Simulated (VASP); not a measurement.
Crystal: Ti2Ga3.

```
Ti Ga
1.0
     3.57111    0.00000    0.00000
     0.00000    3.57111    0.00000
     0.00000    0.00000    7.84844
Ti Ga
2 3
Cartesian
  1.7856 1.7856 3.9242
  0.0000 0.0000 0.0000
  0.0000 0.0000 2.0558
  0.0000 0.0000 5.7927
  0.0000 0.0000 3.9242
```

The cell was built by a generator and needn't be a form met in nature.

| Quantity | Value |
| --- | --- |
| Program | VASP 6.6.1 |
| Task | relaxation of cell and atoms |
| Functional | PBE |
| Potentials or basis | VASP PAW PBE potentials, release 64 (Ti_sv, Ga_d) |
| Cutoff | 520 eV |
| k mesh | 5 × 5 × 3 |
| Occupations | gaussian, width 0.15 eV |
| Spin | no spin polarisation |

At the start: pressure 38.1 GPa; volume 20.02 Å³/atom.

**Question.** Where does the relaxation end?

**Answer.** Over 15 steps the energy falls by 1564.7 meV/atom and the volume is 23.97 Å³/atom (+19.8 %); space group P4/mmm (No. 123, to 0.05 Å).

Step by step:
```tsv
step	energy change (eV)	largest force (eV/Å)	pressure (GPa)	volume (Å³)
1	0.0000	4.7200	38.10	100.09
2	62.9005	1.4356	6.57	166.44
3	-10.9574	0.9284	153.68	141.58
4	-15.3684	4.7788	110.30	120.39
5	-7.0976	1.3572	-2.69	124.95
6	-7.4917	1.4947	-1.05	125.44
7	-7.4484	0.9481	-4.00	133.55
8	-7.5307	1.2130	-3.24	129.44
9	-7.5338	1.2426	-2.82	128.86
10	-7.7508	0.6422	-1.17	122.08
11	-7.7614	0.4371	0.12	119.48
12	-7.7666	0.5242	-0.05	120.34
13	-7.8074	0.3157	0.14	119.32
14	-7.8194	0.1206	0.54	118.49
15	-7.8237	0.0184	-0.03	119.87
```

Final structure:
```xyz
5
Lattice="3.4273 0.0000 0.0000 0.0000 3.4273 0.0000 0.0000 0.0000 10.2049" Properties=species:S:1:pos:R:3 pbc="T T T"
Ti    1.7137    1.7137    5.1024
Ti    0.0000    3.4273    0.0000
Ga    0.0000    0.0000    2.6053
Ga    0.0000    3.4273    7.5996
Ga    0.0000    0.0000    5.1024
```

Caveat: the volume moved by over 15 % at a fixed basis, so the end points are rough.

Run time: the PBE cell relaxation behind this (5 atoms in its input) took 17 min on one MPI rank of Intel Xeon Platinum 8259CL (Skylake/Cascade Lake). The command was `mpirun -np 1 vasp_std > vasp.out`. The host was shared, so the time is rough.
